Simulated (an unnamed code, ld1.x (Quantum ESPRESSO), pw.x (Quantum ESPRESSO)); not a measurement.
**What a changed setting does to a pw.x run (fcc Cd)**

Potential: norm-conserving Troullier–Martins (Kleinman–Bylander form), ld1.x (Quantum ESPRESSO) 7.5, PBE; core [Kr], reference 4d10 5s2 5p0; waves: 5s (bound): rc 1.70 bohr; 5p (bound, empty): rc 3.60 bohr; 4d (bound): rc 1.48 bohr; local part: all-electron potential smoothed inside 2.60 bohr (lloc = -1); core correction: none.

The reference run (k-mesh 13³, cutoffs 145/580 Ry, Fermi–Dirac 0.01 Ry, mixing_beta 0.4, conv_thr 1e-9, no spin) gives 0.40 GPa at 22.908 Å³/atom, where all-electron LAPW gives -0.07 GPa. This run, with its own iteration cap, changes degauss to 1e-05, a wrong or extreme entry chosen on purpose.

```
&control
  calculation='scf', prefix='x', pseudo_dir='./', outdir='./tmp', tstress=.true., disk_io='none'
/
&system
  ibrav=0, nat=1, ntyp=1, ecutwfc=145, ecutrho=580, nbnd=14,
  occupations='smearing', smearing='fd', degauss=1e-05
/
&electrons
  conv_thr=1e-09, mixing_beta=0.4, electron_maxstep=70
/
ATOMIC_SPECIES
Cd 1.0 Cd.UPF
CELL_PARAMETERS angstrom
  0.00000000 2.25416512 2.25416512
  2.25416512 0.00000000 2.25416512
  2.25416512 2.25416512 0.00000000
ATOMIC_POSITIONS crystal
Cd 0.0000 0.0000 0.0000
K_POINTS automatic
13 13 13 0 0 0
```

```bash
pw.x < Cd.scf.in > Cd.scf.out
```

Q: How does the run end?

A: It converges in 8 iterations; the free energy moves by +12.0 meV/atom and the pressure by +0.04 GPa. With next to no smearing the run approaches the zero-width result on this mesh, which converges more slowly with k-points.

```
Message from routine setup:
     using ibrav=0 with symmetry is DISCOURAGED, use correct ibrav instead
     lattice parameter (alat)  =       6.0242  a.u.
     unit-cell volume          =     154.5908 (a.u.)^3
     number of electrons       =        12.00
     number of Kohn-Sham states=           14
     kinetic-energy cutoff     =     145.0000  Ry
     charge density cutoff     =     580.0000  Ry
     scf convergence threshold =      1.0E-09
     Exchange-correlation= PBE
     number of k points=    84  Fermi-Dirac smearing, width (Ry)=  0.0000
     iteration #  1     ecut=   145.00 Ry     beta= 0.40
     total energy              =     -92.65032880 Ry
     estimated scf accuracy    <       0.01282972 Ry
     iteration #  2     ecut=   145.00 Ry     beta= 0.40
     total energy              =     -92.65202228 Ry
     estimated scf accuracy    <       0.00108954 Ry
     iteration #  3     ecut=   145.00 Ry     beta= 0.40
     total energy              =     -92.65217580 Ry
     estimated scf accuracy    <       0.00023607 Ry
     iteration #  4     ecut=   145.00 Ry     beta= 0.40
     total energy              =     -92.65218564 Ry
     estimated scf accuracy    <       0.00000045 Ry
     iteration #  5     ecut=   145.00 Ry     beta= 0.40
     total energy              =     -92.65218583 Ry
     estimated scf accuracy    <       0.00000024 Ry
     iteration #  6     ecut=   145.00 Ry     beta= 0.40
     total energy              =     -92.65218587 Ry
     estimated scf accuracy    <       0.00000003 Ry
     iteration #  7     ecut=   145.00 Ry     beta= 0.40
     total energy              =     -92.65218587 Ry
     estimated scf accuracy    <          1.3E-09 Ry
     iteration #  8     ecut=   145.00 Ry     beta= 0.40
     the Fermi energy is    10.7250 ev
!    total energy              =     -92.65218587 Ry
     estimated scf accuracy    <          2.4E-10 Ry
     smearing contrib. (-TS)   =      -0.00000010 Ry
     The total energy is F=E-TS. E is the sum of the following terms:
     one-electron contribution =     -23.47433789 Ry
     hartree contribution      =      21.62215807 Ry
     xc contribution           =     -13.30491732 Ry
     ewald contribution        =     -77.49508864 Ry
     convergence has been achieved in   8 iterations
          total   stress  (Ry/bohr**3)                   (kbar)     P=        4.41
     Message from routine punch:
     Nothing written, as per user request (disk_io='none')
```

The run took about 70 s on one core of a shared host (Neoverse-V1, 32 threads, 247 GiB, load 12).
